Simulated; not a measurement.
Theory: DFT PBE, scalar-relativistic, plane waves, PAW. All cells share a 420 eV cutoff and Γ-centred k meshes spaced about 0.3 Å⁻¹ or finer (0.25 for metals, 2π included). No spin polarisation in the final relaxations.

All energies are static (0 K, no zero-point motion). All come from trial cells, and lower structures may exist.

Question: These unrelaxed guesses for In₆O are each relaxed within their symmetry. Order them by the energy at which they end, lowest first.
A.

```
In O
1.0
     3.32000    0.00000    0.00000
    -1.66000    2.87520    0.00000
     0.00000    0.00000   16.25000
In O
6 1
Direct
  0.66667 0.33333 0.91670
  0.33333 0.66667 0.08330
  0.00000 0.00000 0.75000
  0.66667 0.33333 0.41670
  0.33333 0.66667 0.58330
  0.00000 0.00000 0.25000
  0.00000 0.00000 0.00000
```

B.

```
In O
1.0
     3.32000    0.00000    0.00000
     0.00000    3.32000    0.00000
     0.00000    0.00000   14.05000
In O
6 1
Direct
  0.50000 0.50000 0.83330
  0.50000 0.50000 0.16670
  0.00000 0.00000 0.00000
  0.00000 0.00000 0.33330
  0.00000 0.00000 0.66670
  0.50000 0.50000 0.50000
  0.50000 0.50000 0.00000
```

C.

```
In O
1.0
     6.70104    0.00000    0.00000
    -3.35052    5.80327    0.00000
     0.00000    0.00000    4.39295
In O
6 1
Direct
  0.30372 0.00000 0.81718
  0.00000 0.30372 0.81718
  0.69628 0.69628 0.81718
  0.00000 0.69628 0.18282
  0.69628 0.00000 0.18282
  0.30372 0.30372 0.18282
  0.00000 0.00000 0.50000
```

D.

```
In O
1.0
     2.87500    1.65988    5.41667
    -2.87500    1.65988    5.41667
     0.00000   -3.31976    5.41667
In O
6 1
Direct
  0.91670 0.25000 0.58340
  0.58340 0.91670 0.25000
  0.08330 0.75000 0.41660
  0.75000 0.41660 0.08330
  0.25000 0.58340 0.91670
  0.41660 0.08330 0.75000
  0.00000 0.00000 0.00000
```

Answer: A (ends in P-3m1, 0 meV/atom), C (ends in P-31m, 32 meV/atom), D (ends in R-3, 54 meV/atom), B (ends in P4/mmm, 73 meV/atom).

With atoms moved at random, P-31m (by 47 meV/atom) fell into a lower structure. Without a clear test, and held by symmetry: P-3m1, R-3 and P4/mmm. Some types were kept out of the candidates beforehand, so the set may lack a known form.

Cost: 8 of the runs behind this (PBE cell relaxation; inputs of 7 atoms) took 9.7 s to 2 min of wall time each (median 62 s), on one thread of Intel Xeon 6975P-C (Granite Rapids). Launch command: `dft run input.yaml --threads 1 --pin off --max-ram 2560MiB --backend cpu --events-out ev --progress --plain --runs-dir out`. The hosts were shared, so the times are rough. The program was a development build.
